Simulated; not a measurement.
An input (plane waves, PAW) for NiAs-type ScTe that has something wrong with it:

```yaml
crystal:
  lattice:
    - [4.156519854942, 7.886769791659e-11, 0.0]
    - [-2.078259927539, 3.599651785674, 0.0]
    - [0.0, 0.0, 6.8963796558]
  atoms:
    - { symbol: Sc, position: [0.0, 0.0, 0.0], spin: 2.0 }
    - { symbol: Sc, position: [0.0, 0.0, 0.5] }
    - { symbol: Te, position: [0.3333333333333, 0.6666666666667, 0.25] }
    - { symbol: Te, position: [0.6666666666667, 0.3333333333333, 0.75] }
basis:
  ecutwfc: 420
  ecutrho_ratio: 4
kpoints:
  mp_grid: { grid: [10, 10, 6] }
hamiltonian:
  xc: pbe
scf:
  occupations: { method: gaussian, width: 0.05 }
  max_iter: 50
output:
  forces: true
  stress: true
```

Launched as:
```sh
dft run input.yaml --threads 2 --pin off --max-ram 2662MiB --backend cpu --events-out ev --progress --plain --runs-dir out
```

Task: What is wrong with it?

Result: A moment without spin polarisation. Against the sound input: crystal.atoms[0].spin: 2.0 (the cap on iterations is only a precaution).

What the program printed:

```
Error: inconsistent input (magnetization.spin_polarized): false but per-atom `spin:`, `per_species`, `initial_magnetization`, `magnetic_field`, or `spin_locking` is set
```

The input was refused before any iteration. Run time: 0.02 s on 2 threads of Arm Neoverse V2, with other jobs on the host, peak memory 0.031 GiB. The run before the change (PBE, 420 eV, 10×10×6 mesh) gave:

```tsv
run	P (GPa)	gap on the mesh (eV)	cell moment (μB)	largest force component (eV/Å)
sound	0.0	metal	–	0.000
```

The compound is reported in the structure type of the start.
